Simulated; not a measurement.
Here is an unrelaxed guess for Cd2Se3.

```
Cd Se
1.0
     5.10761    0.00000    0.00000
     0.00000    5.10761    0.00000
     0.00000    0.00000    5.10761
Cd Se
2 3
Direct
  0.50000 0.50000 0.50000
  0.00000 0.00000 0.00000
  0.50000 0.00000 0.00000
  0.00000 0.50000 0.00000
  0.00000 0.00000 0.50000
```

Level of theory: DFT PBE, scalar-relativistic, plane waves, PAW. Cutoff 420 eV; k points 4×4×4 on the computed 5-atom cell (Γ-centred); Gaussian smearing, width 0.10 eV; no spin polarisation.

Energies over the elements count from the elements' standard structures at the same level, with no fitted energy shifts.

Task: Estimate its pressure, forces and energy as it stands.

Result: The pressure is 3.8 GPa (it wants to expand), the largest force is 0.00 eV/Å (symmetry fixes the atoms), and the energy is +0.49 eV/atom against the elements. The shortest distance is 2.55 Å.

Task: Is it a good guess?

Result: A good one: relaxing gains under 0.1 eV/atom (the start's value is from the coarse mesh, so the gain is rough) in 6 ionic steps and ends at +0.44 eV/atom on the finer mesh. The symmetry stays Pm-3m (No. 221). The volume per atom grows by 7.6 %, from 26.6 to 28.7 Å³. The shortest distance goes from 2.55 Å (Cd–Se) to 2.62 Å (Cd–Se). Conventional cell: a = 5.233 Å. Cd on its first site is surrounded by 12 Se at 3.70 Å (long contacts); Cd on its second site has 6 Se at 2.62 Å; Se has 2 Cd at 2.62 Å, 4 Cd at 3.70 Å and 8 Se at 3.70 Å.

The last run used an 8×8×8 mesh for its 5-atom cell and Gaussian smearing of 0.10 eV. The cell is a metal run without spin; a magnetic state may lie lower. The reference form of Se is held partly by dispersion forces, which this level lacks. The relaxation can't lower the symmetry of the start, and the grade says only how near the guess is to its own end. A structure relaxed within its symmetry needn't be a true minimum. Another cell of Cd2Se3 relaxed alike, in P-3m1, lies 0.62 eV/atom lower, so this cell isn't the stable form at this level.

Wall-clock times with 5 atoms in the input, where recorded: PBE single point, 3.2 s; PBE cell relaxation (3 runs), 24 to 81 s each. They ran on one thread of Intel Xeon Platinum 8488C (Sapphire Rapids). Launch command: `dft run input.yaml --threads 1 --pin off --max-ram 2560MiB --backend cpu --events-out ev --progress --plain --runs-dir out`. This isn't a like-for-like benchmark. The hosts were shared, and the program was a development build.
